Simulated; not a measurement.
The system is TiO.

```
Ti O
1.0
     2.70834    0.00000    0.00000
     0.00000    2.70834    0.00000
     0.00000    0.00000    2.70834
Ti O
1 1
Direct
  0.00000 0.00000 0.00000
  0.50000 0.50000 0.50000
```

The cell comes from a database or a generator and needn't be the stable form of this composition.

```yaml
Program: an electronic-structure code
Task: relaxation of cell and atoms
Functional: HSE03
Potentials_or_basis: built-in PAW
Cutoff: "420 eV (not typed: the program's choice for these potentials)"
k_mesh: 5 × 5 × 5
Occupations: fermi-dirac, width 0.05 eV
Spin: no spin polarisation
```

At the start: volume 9.93 Å³/atom.

Task: How do energy, volume and symmetry change on relaxing?

Result: It ends after 7 steps and the volume is 8.96 Å³/atom (-9.8 %); space group Pm-3m (No. 221, to 0.05 Å).

The path:
```tsv
step	energy change (eV)	largest force (eV/Å)	volume (Å³)
1	0.0000	0.0000	19.87
2	-0.1331	0.0000	18.27
3	-0.1385	0.0000	17.89
4	-0.1385	0.0000	17.95
5	-0.1346	0.0000	17.95
6	-0.1347	0.0000	17.92
7	-0.1347	0.0000	17.92
```

Final structure:
```
Ti O
1.0
     2.61699    0.00000    0.00000
     0.00000    2.61699    0.00000
     0.00000    0.00000    2.61699
Ti O
1 1
Direct
  0.00000 0.00000 0.00000
  0.50000 0.50000 0.50000
```

Caveat: the k mesh is coarse (spacing up to 0.46 Å⁻¹), so the values aren't converged, least of all with exact exchange; the plane-wave basis is chosen anew once the cell has moved, so the energies of steps on either side of that aren't comparable; the pressure holds a Pulay correction of +0.6 GPa for the finite cutoff; the PAW data sets come from PBE, with cores solved anew for the run's functional, which leaves a small shift of forces and pressure.

Cost: the HSE03 cell relaxation behind this (2 atoms in its input) took 44 s on 2 threads of Arm Neoverse V1, with a peak memory of 0.62 GiB. The command was `dft run input.yaml --threads 2 --pin off --max-ram 5632MiB --backend cpu --events-out ev --progress --plain --runs-dir out`. The host was shared with other jobs. The program was a development build.
